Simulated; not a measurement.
Method: DFT PBE, scalar-relativistic, plane waves, PAW. Cutoff 420 eV, Γ-centred meshes of about 0.25 Å⁻¹ or finer for metals and 0.3 Å⁻¹ for insulators (2π included), Gaussian smearing. No spin polarisation.

Relaxed structures of HPbNO4, with energies over the first row. Coordination counts O atoms around H, N and Pb (those within 1.25 times the shortest such distance or 1.15 times the sum of covalent radii; a plus sign parts nearer from farther groups; the shortest distance is added where it is long for a bond).

```csv
#,form,sites,V (Å³/atom),coordination,ΔE (meV/atom)
1,P2_1/m,"H 2e; Pb 2e; N 2e; O 2e, 2e, 2e, 2e",15.1,"H 1, Pb 3+3, N 3",0
2,Pmmn,"H 2b; Pb 2a; N 2a; O 2b, 4e, 2a",14.3,"H 1, Pb 7 from 2.5 Å, N 3",56
```

A further structure, relaxed alike:

```xyz
14
Lattice="4.6062 0.0000 0.0000 0.0000 6.8432 0.0000 -0.3178 0.0000 6.1983" Properties=species:S:1:pos:R:3 pbc="T T T"
H    -0.1589    0.0000    3.0991
H     0.0000    0.0000    0.0000
Pb    2.0648    1.1400    4.6487
Pb    2.2237    5.7032    1.5496
N    -0.2383    5.0774    4.6487
N    -0.0794    1.7658    1.5496
O     0.8276    0.4635    2.5490
O     3.4608    6.3797    3.6493
O     3.6197    0.4635    0.5502
O     0.6687    6.3797    5.6481
O     0.5634    4.5662    3.9053
O     3.7250    2.2770    2.2930
O     3.5661    4.5662    5.3922
O     0.7223    2.2770    0.8061
```

Task: Where does it fall in the ranking, and at what energy?

Result: It is the highest, 282 meV/atom above row 1, with space group P2/c (No. 13) and 14.0 Å³/atom. Counting O atoms around H, N and Pb, this cell has H 2, Pb 4, N 2 and row 1 has H 1, Pb 3+3, N 3. H has 2 O at 1.22 Å, 2 N at 2.35 Å, 2 O at 2.52 Å, 2 O at 2.72 Å and 4 Pb at 2.94–3.06 Å; Pb is surrounded by 2 O at 2.35 Å, 2 O at 2.53 Å, 4 H at 2.94–3.06 Å and 2 O at 3.10 Å; N is surrounded by 2 O at 1.21 Å; O on its first site has 1 H at 1.22 Å, 1 N at 1.88 Å, 1 Pb at 2.35 Å, 3 O at 2.44–2.52 Å and 1 Pb at 2.53 Å; 1 more site not described.

Weakly bound directions are ill-defined at this level, which has no dispersion term (P2_1/m, Pmmn, P2/c), and this can change margins and order among such cells. Spin–orbit coupling, which can matter for Pb, is left out. With hydrogen, zero-point motion can shift such differences by 10 meV/atom or more. With atoms moved at random, row 1 (by 11 meV/atom) and row 2 (by 56 meV/atom) fell into a lower structure. The further cell had no clear such test and can be a saddle point.

Wall times, where recorded: PBE cell relaxation (3 runs, 14 atoms), 1.7 to 6.7 min each on one thread; PBE phonon run, 6.2 min on 15 threads. They ran on Intel Xeon Platinum 8375C (Ice Lake). Launch command of the longest: `dft run input.yaml --threads 1 --pin off --max-ram 2816MiB --backend cpu --events-out ev --progress --plain --runs-dir out`. Each time covers all that its run computed. The hosts were shared, and the program was a development build.
